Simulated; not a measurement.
## MoBr3 and its competing phases

These are results of DFT PBE, scalar-relativistic, plane waves, PAW, not measurements. All cells share a 420 eV cutoff and Γ-centred k meshes spaced about 0.3 Å⁻¹ or finer (0.25 for metals, 2π included). Spin is collinear.

Energies over the elements count from the elements' standard structures at the same level, with no fitted energy shifts. The references include crystalline Br.

These are static total energies at zero pressure. No dispersion correction is applied, so the spacing and binding between layers, chains or molecules are poorly described (P6_3/mcm, Pmmn), and this can change margins and order among such cells. The reference form of Br is held partly by dispersion forces, which this level lacks. The magnetic state reached may not be the lowest.

The competitors are the elements and 2 reference phases of this chemical system (from databases or known types: MoBr2, MoBr3), relaxed at the same level; other known phases may be missing.

The candidate was reached from: a cell proposed by chemical analogy, changed on relaxing.

```
Mo Br
1.0
     7.54714    0.00000    0.00000
    -3.77357    6.53602    0.00000
     0.00000    0.00000    6.16106
Mo Br
2 6
Direct
  0.00000 0.00000 0.00000
  0.00000 0.00000 0.50000
  0.72301 0.00000 0.75000
  0.27699 0.27699 0.75000
  0.00000 0.72301 0.75000
  0.72301 0.72301 0.25000
  0.27699 0.00000 0.25000
  0.00000 0.27699 0.25000
```

Task: Where does it stand against these competitors?

Result: Not the lowest form: another structure of the same formula lies lower. Its formation energy is -0.590 eV/atom. The lowest competing phase at this composition is this:

```
phase    space group             source  share of atoms  ΔE_f (eV/atom)
MoBr3  Pmmn (No. 59)  Materials Project          1.0000          -0.599
```

The candidate lies 9 meV/atom above this phase (8 meV/atom from unrounded values). The guess has relaxed into a known cell: it matches a Materials Project cell. Such a margin is small enough for a metastable phase. Phonons aren't part of this comparison. It carries opposed moments near 1.8 μB on the magnetic atoms; signs in the order of the file + − 0 0 0 0 0 0.
